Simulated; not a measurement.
A crystal relaxed with r2SCAN has space group P6_3/mmc (No. 194) and a = 4.368 Å, c = 7.849 Å.

```
atom  site       x       y       z
  Cs    2a  0.0000  0.0000  0.0000
  Xx    2c  0.3333  0.6667  0.2500
```

With r2SCAN the gap is 2.60 eV and direct, at M. HSE06 gives a direct gap of 3.21 eV at M. The PBE gap is direct at M: 2.29 eV. Meshes: r2SCAN 12×12×4, HSE06 6×6×2, PBE 12×12×4. r2SCAN's ε∞ is 2.8 along x and y, 2.9 along z.

Question: Which element is Xx?
A. Cl
B. F
C. H
D. Rb

Answer: C. Xx is H: CsH in the NiAs-type structure. Cs has 6 H at 3.20 Å; H has 6 Cs at 3.20 Å.

These are computed values for a spin-unpolarised cell that may be hypothetical; none is a measurement.

The runs are scalar-relativistic, without spin-orbit coupling.

The meshes of the hybrids are coarse, so their gaps aren't converged to the digits shown.

Run times: 8 timed runs behind this (inputs of 4 atoms) needed 4.3 to 77 s of wall time each (median 9.7 s), on 2 threads of Arm Neoverse V2. The hosts were shared, and the program was a development build.
